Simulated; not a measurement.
# ZnCdS2: the band gap up the ladder of functionals

The task here is to estimate one member of a computed series from the others.

Program: an electronic-structure code. PAW datasets, plane waves. The cell comes from a prototype generator: it can be a known phase or a hypothetical one. Spin polarisation is off.

## The system as given

The cell was relaxed beforehand with r2SCAN.

Space group P-4m2 (No. 115), tetragonal; conventional cell a = 3.957 Å, c = 5.700 Å, 22.32 Å³ an atom. Near Zn stand 4 S at 2.35 Å; near S stand 2 Zn at 2.35 Å and 2 Cd at 2.53 Å; near Cd stand 4 S at 2.53 Å.

The structure in full:

```
CELL_PARAMETERS angstrom
3.95734 0.00000 0.00000
0.00000 3.95734 0.00000
0.00000 0.00000 5.70013
ATOMIC_POSITIONS crystal
Zn 0.00000 0.00000 0.00000
S 0.00000 0.50000 0.22403
Cd 0.50000 0.50000 0.50000
S 0.50000 0.00000 0.77597
```

The first run:

input.yaml reads:

```yaml
crystal:
  lattice:
    - [3.9573362694, 0.0, 0.0]
    - [0.0, 3.9573362694, 0.0]
    - [0.0, 0.0, 5.7001261964]
  atoms:
    - { symbol: Zn, position: [0.0, 0.0, 0.0] }
    - { symbol: S, position: [0.0, 0.5, 0.2240310294] }
    - { symbol: Cd, position: [0.5, 0.5, 0.5] }
    - { symbol: S, position: [0.5, 0.0, 0.7759689706] }
kpoints:
  mp_grid: { grid: [6, 6, 4] }
  band_path:
    path:
      - [[0.0, 0.0, 0.0], [-4.494592877334e-51, 0.5, -2.171534656269e-34], [0.5, 0.5, -9.117054003522e-19], [0.0, 0.0, 0.0], [5.239289910315e-36, -1.002570710273e-50, 0.5], [5.239289910315e-36, 0.5, 0.5], [0.5, 0.5, 0.5], [5.239289910315e-36, -1.002570710273e-50, 0.5]]
      - [[-4.494592877334e-51, 0.5, -2.171534656269e-34], [5.239289910315e-36, 0.5, 0.5]]
      - [[0.5, 0.5, -9.117054003522e-19], [0.5, 0.5, 0.5]]
    npoints: 10
hamiltonian:
  xc: pbe
scf:
  occupations: { method: fermi_dirac, width: 0.02 }
  n_extra_bands: 5
output:
  forces: true
  stress: true
  eigenvalues: true
  write_density: true
  write_potential: true
  elf: true
  volumetric_format: npy
```

Started as:

```bash
$ dft run input.yaml --threads 2 --pin off --max-ram 2211MiB --backend cpu --events-out ev --progress --plain --runs-dir out
```

Among the steps run: PBE bands along the symmetry lines; r2SCAN; Single point with HSE06; PBE+SOC at the same geometry; Quasiparticle levels, G0W0@PBE; PBE0.

One table of the session follows, with a row left open; its other results are not shown here.

```
                     level  gap (eV)
                       PBE         ?
                    r2SCAN      1.93
                     HSE06      2.55
                   PBE+SOC      1.43
G0W0@PBE (266 empty bands)      2.37
                      PBE0      3.21
```

**Question.** Estimate the row for PBE.

The run gave: gap (eV): 1.44. In the column «gap (eV)» it lies between PBE+SOC (1.43) and r2SCAN (1.93).

Meshes: PBE 6×6×4, r2SCAN 6×6×4, HSE06 4×4×4, PBE+SOC 6×6×4, PBE0 4×4×4

What this shows: PBE+SOC gives the least gap, 1.43 eV, and PBE0 the largest, 3.21 eV. PBE reaches 61 % of the G0W0@PBE value, and r2SCAN 81 %. PBE0 lies 0.66 eV above HSE06, which differs from it by screening the long-range exchange. G0W0 here is at a finite number of bands, screening cutoff and k mesh, not at the basis limit.

Caveats from the session: Warnings in the runs' records: stress scf threshold loose, stress exchange threshold loose.

Timing: 6 timed runs behind this (inputs of 4 atoms) took 7.5 s to 3.6 min of wall time each (median 46 s), on 2 threads (processor not recorded). Of these: PBE band structure, 7.5 s; r2SCAN single point, 8.8 s; HSE06 single point, 67 s; PBE0 single point, 71 s. This isn't a like-for-like benchmark. The program was a development build.
